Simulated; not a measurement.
ThSi2-type LaSi₂

Computed with an electronic-structure code (plane waves, PAW, 500 eV cutoff): r²SCAN, scalar-relativistic, no spin polarisation, 10×10×10 k-mesh, Gaussian smearing of 0.05 eV; PAW files: the program's generated set soft_2.

```
La Si
1.0
    -2.18381    2.18381    6.86727
     2.18381   -2.18381    6.86727
     2.18381    2.18381   -6.86727
La Si
2 4
Direct
  0.00000 0.00000 0.00000
  0.75000 0.25000 0.50000
  0.41493 0.41493 0.00000
  0.16493 0.66493 0.50000
  0.33507 0.83507 0.50000
  0.58507 0.58507 0.00000
```

The compound is reported in the structure type of the start.

Path: Γ–X–P–N–Γ–M–S | S0–Γ | X–R | G–M, with Γ = (0.000, 0.000, 0.000), X = (0.000, 0.000, 0.500), P = (0.250, 0.250, 0.250), N = (0.000, 0.500, 0.000), M = (0.500, 0.500, -0.500), S = (0.275, 0.725, -0.275), S0 = (-0.275, 0.275, 0.275), R = (-0.051, 0.051, 0.500), G = (0.500, 0.500, -0.051) in reciprocal vectors of the calculation's cell.

Is it a metal or an insulator, and if it has a gap, where are the band edges on this path?

A metal: bands cross the Fermi level.

Levels between -5 and 3 eV from the Fermi level at the path's named points:
```tsv
point	below E_F (eV)	above E_F (eV)
Γ	-3.97 -3.97 -3.00 -2.81 -2.68 -2.68 -1.14 -0.71	0.28 0.79 1.20 1.20 1.26 1.38 1.38 2.07 2.25 2.53 2.59 2.60 2.60 2.69 2.69 2.71 2.89 2.91 2.91
X	-4.30 -4.30 -3.04 -3.04 -2.14 -2.14	0.88 0.88 1.92 1.92 2.31 2.31 2.34 2.34 2.38 2.38 2.44 2.44 2.50 2.50 2.98 2.98
P	-4.30 -4.30 -3.04 -3.04 -2.11 -2.11	0.71 0.71 2.09 2.09 2.27 2.27 2.33 2.33 2.40 2.40 2.44 2.44 2.48 2.48 2.98 2.98
N	-4.48 -4.18 -3.51 -2.40 -1.67 -1.26 -1.14 -0.75	0.64 1.31 1.93 2.07 2.19 2.29 2.44 2.46 2.47 2.47 2.54 2.56 2.59 2.71 2.83 2.89
M	-3.90 -3.90 -2.75 -2.75 -2.49 -2.49	0.10 0.10 1.04 1.04 1.67 1.67 2.06 2.06 2.19 2.19 2.56 2.56 2.61 2.61 2.69 2.69 2.84 2.84
S and S0	-4.78 -4.46 -2.77 -2.54 -2.22 -1.68 -1.13	0.27 0.99 1.41 1.53 1.77 2.19 2.27 2.41 2.48 2.49 2.50 2.53 2.56 2.56 2.73 2.86 2.94
R and G	-4.29 -4.29 -3.02 -3.02 -2.18 -2.18	0.84 0.84 1.92 1.92 2.26 2.26 2.34 2.34 2.36 2.36 2.45 2.45 2.50 2.50 2.95 2.95
```

Spin–orbit coupling, which matters for such heavy elements, is left out.

The r2SCAN single point behind this (6 atoms in its input) took 97 s (wall time) on 4 threads of AMD EPYC 7R43 (Zen 3), with a peak memory of 1.6 GiB. The command was `dft run input.yaml --threads 4 --pin off --max-ram 8192MiB --backend cpu --events-out ev --progress --plain --runs-dir out`. The host was shared, so the time is rough. The program was a development build.
